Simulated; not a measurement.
Start of a relaxation of ScAl2N3:

Space group Immm (No. 71). a = 3.193 Å, b = 4.519 Å, c = 9.580 Å, α = 90.00°, β = 90.00°, γ = 90.00°
```csv
atom,site,symmetry,x,y,z
Sc,2a,mmm,0.0000,0.0000,0.0000
Al,4i,mm2,0.0000,0.0000,0.6667
N,4j,mm2,0.5000,0.0000,0.8333
N,2d,mmm,0.0000,0.5000,0.0000
```

Computed with DFT PBE, scalar-relativistic, plane waves, PAW. Cutoff 420 eV, Gaussian smearing, Γ-centred meshes. Cell and atoms relax first on a coarse mesh, the cell is then made exact in the group found at 0.06 to 0.08 Å, and last on a converged mesh; the steps can't lower the symmetry of their start. No spin polarisation.

A guess keeps its type if space group and coordination stay and the shape of the cell changes little (axis ratios within about 15 %, angles within 6°); the volume may change.

Q: Does it keep its structure type, or change into something else?

A: It keeps its type. The symmetry stays Immm (No. 71). The volume per atom shrinks by 17.0 %, from 11.5 to 9.6 Å³. The shortest distance goes from 2.26 Å (Al–N and Sc–N) to 2.01 Å (Al–N). Counting neighbours within 15 % of an atom's shortest distance, the start has Al 6, N 6, Sc 6 and the end Al 6, N 6, Sc 6.

The zero of energy is the elements' standard structures at the same level (N₂ as a molecule); no fitted shifts are applied.

Q: At what energy does it end?

A: −1.325 eV/atom.

The last run used a 12×12×12 mesh for its 6-atom cell and Gaussian smearing of 0.02 eV. A structure relaxed within its symmetry needn't be a true minimum. Another cell of the same search, in Cmc2_1, lies 112 meV/atom lower, so this cell isn't the stable form at this level.

Run times: 3 of the runs behind this (PBE cell relaxation; inputs of 6 to 12 atoms) took 13 to 66 s of wall time each, on one thread of Intel Xeon 6975P-C (Granite Rapids). Launch command: `dft run input.yaml --threads 1 --pin off --max-ram 2560MiB --backend cpu --events-out ev --progress --plain --runs-dir out`. The hosts were shared, and the program was a development build.
